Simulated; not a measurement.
Molecular dynamics on a 2×2×1 supercell (16 atoms) of BiB2Sb (ordering on zincblende), relaxed with r2SCAN. Forces come from PBE in a plane-wave code: constant energy and volume (NVE), velocities drawn at 1700 K, steps of 1 fs. Spin polarisation is off, nuclei are classical, and the run is far too short for thermal averages. The structure comes from a prototype and may be hypothetical.

```yaml
crystal:
  lattice:
    - [7.5864077659, 0.0, 0.0]
    - [0.0, 7.5864077659, 0.0]
    - [0.0, 0.0, 5.3645596203]
  atoms:
    - { symbol: Sb, position: [0.0, 0.0, 0.0] }
    - { symbol: B, position: [0.0, 0.25, 0.7618180387] }
    - { symbol: Bi, position: [0.25, 0.25, 0.5] }
    - { symbol: B, position: [0.25, 0.0, 0.2381819613] }
    - { symbol: Sb, position: [0.0, 0.5, 0.0] }
    - { symbol: B, position: [0.0, 0.75, 0.7618180387] }
    - { symbol: Bi, position: [0.25, 0.75, 0.5] }
    - { symbol: B, position: [0.25, 0.5, 0.2381819613] }
    - { symbol: Sb, position: [0.5, 0.0, 0.0] }
    - { symbol: B, position: [0.5, 0.25, 0.7618180387] }
    - { symbol: Bi, position: [0.75, 0.25, 0.5] }
    - { symbol: B, position: [0.75, 0.0, 0.2381819613] }
    - { symbol: Sb, position: [0.5, 0.5, 0.0] }
    - { symbol: B, position: [0.5, 0.75, 0.7618180387] }
    - { symbol: Bi, position: [0.75, 0.75, 0.5] }
    - { symbol: B, position: [0.75, 0.5, 0.2381819613] }
kpoints:
  mp_grid: { grid: [2, 2, 2] }
hamiltonian:
  xc: pbe
scf:
  occupations: { method: fermi_dirac, width: 0.146 }
md:
  ensemble: nve
  temperature: 1700
  timestep: 1.0
  n_steps: 30
  initial_velocities: maxwell_boltzmann
  seed: 6553
```

Command: `dft run input.yaml --threads 4 --pin off --max-ram 3686MiB --backend cpu --events-out ev --progress --plain --runs-dir out`.

```tsv
step	t (fs)	T (K)	free energy F from step 0 (meV/atom)	kinetic energy (meV/atom)	largest force (eV/Å)
0	0	1700	0.0	206.0	0.07
1	1	1691	1.1	204.9	0.31
2	2	1661	4.7	201.3	0.65
3	3	1612	10.7	195.3	1.02
4	4	1545	18.8	187.2	1.41
5	5	1463	28.7	177.3	1.80
6	6	1370	40.1	166.0	2.19
7	7	1268	52.4	153.7	2.57
8	8	1164	65.2	141.0	2.93
9	9	1060	77.8	128.4	3.24
10	10	961	89.7	116.5	3.51
11	11	873	100.5	105.8	3.71
12	12	798	109.6	96.7	3.83
13	13	740	116.6	89.7	3.88
14	14	700	121.5	84.8	3.84
15	15	679	124.1	82.2	3.71
16	16	676	124.4	81.9	3.51
17	17	690	122.7	83.6	3.24
18	18	719	119.2	87.1	2.93
19	19	759	114.3	92.0	2.79
20	20	808	108.3	97.9	2.66
21	21	863	101.6	104.6	2.51
22	22	920	94.7	111.5	2.34
23	23	977	87.7	118.4	2.16
24	24	1032	81.0	125.1	1.98
25	25	1083	74.9	131.2	1.93
26	26	1127	69.5	136.6	1.92
27	27	1165	64.9	141.2	1.91
28	28	1194	61.4	144.7	1.90
29	29	1214	58.9	147.2	1.89
30	30	1225	57.6	148.5	1.89
```

The temperature starts at 1700 K, is lowest at step 16 (676 K, 16 fs) and ends at 1225 K. The atoms start on their lattice sites with kinetic energy alone, so much of it first passes into potential energy. The conserved energy stays within 0.30 meV an atom. By the last step the atoms have moved 0.12 Å in the root mean square, the drift of the whole cell taken out, 0.20 Å at most.

Positions (Å) and forces (eV/Å) at step 30:
```
Sb  -0.022  -0.086   0.044    -1.007   0.323  -0.504
B    0.037   1.765   4.081     0.232   0.799   0.841
Bi   1.876   2.036   2.662     0.210  -1.190  -0.148
B    1.775  -0.016   1.306     0.145   0.985   0.335
Sb  -0.008   3.743   0.028     0.618  -0.173  -1.084
B   -0.013   5.639   4.087     0.471  -0.318  -0.067
Bi   1.870   5.677   2.555     0.236   0.247   1.834
B    1.957   3.884   1.152    -0.321  -0.721   0.165
Sb   3.637   0.011   0.132     1.228  -0.654  -1.281
B    3.727   1.780   4.087     0.665   0.616   0.019
Bi   5.785   1.918   2.756    -1.487  -0.027  -0.727
B    5.590   0.021   1.370     0.498  -0.032  -0.574
Sb   3.846   3.718  -0.074    -0.389   0.752  -0.285
B    3.771   5.712   4.033    -0.063  -0.322   0.399
Bi   5.731   5.663   2.689    -0.829   0.687   0.163
B    5.708   3.898   1.183    -0.207  -0.972   0.915
```

Time and hardware: the PBE dynamics run behind this (16 atoms in its input) took 2.1 min on 4 threads (processor not recorded). The program was a development build.
